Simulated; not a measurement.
All numbers below come from DFT PBE, scalar-relativistic, plane waves, PAW. Cutoff 420 eV, Γ-centred meshes of about 0.25 Å⁻¹ or finer for metals and 0.3 Å⁻¹ for insulators (2π included), Gaussian smearing. No spin polarisation.

This relaxed Zn5O3 cell comes from a structure search over trial cells.

```xyz
8
Lattice="3.2062 0.0000 0.0000 -1.6031 2.7767 0.0000 0.0000 0.0000 12.1879" Properties=species:S:1:pos:R:3 pbc="T T T"
Zn    0.0000    0.0000    5.2862
Zn    0.0000    1.8511    8.0678
Zn    0.0000    1.8511    2.5766
Zn    0.0000    0.0000   12.0586
Zn    1.6031    0.9256   10.1879
O     0.0000    1.8511    4.5415
O     0.0000    0.0000    7.2521
O     0.0000    0.0000    1.8400
```

**Question.** Does it survive phonon and random-displacement tests?

**Answer.** As far as tested, yes. The phonons at Γ show no imaginary mode. (Phonon run: 12×12×4 k mesh, Gaussian smearing of 0.10 eV.) After random moves of the atoms it relaxes back. Other q points weren't tested. The optical modes at Γ run from 48 to 553 cm⁻¹. Zn on its first site is surrounded by 4 O at 1.97–2.00 Å; Zn on its second site is surrounded by 3 O at 2.02 Å and 3 Zn at 2.81 Å; Zn on its third site has 4 O at 1.96–1.99 Å; around O on its first site lie 4 Zn at 1.96–2.00 Å; 4 more sites not described.

Phonons of metals hang on the k mesh and the smearing.

Wall times, where recorded: PBE cell relaxation (8 atoms), 3.1 min on one thread; PBE phonon run, 12 min on 3 threads. They ran on Arm Neoverse V2. The times give a sense of scale, and aren't a controlled comparison. The hosts were shared, so the times are rough. The program was a development build.
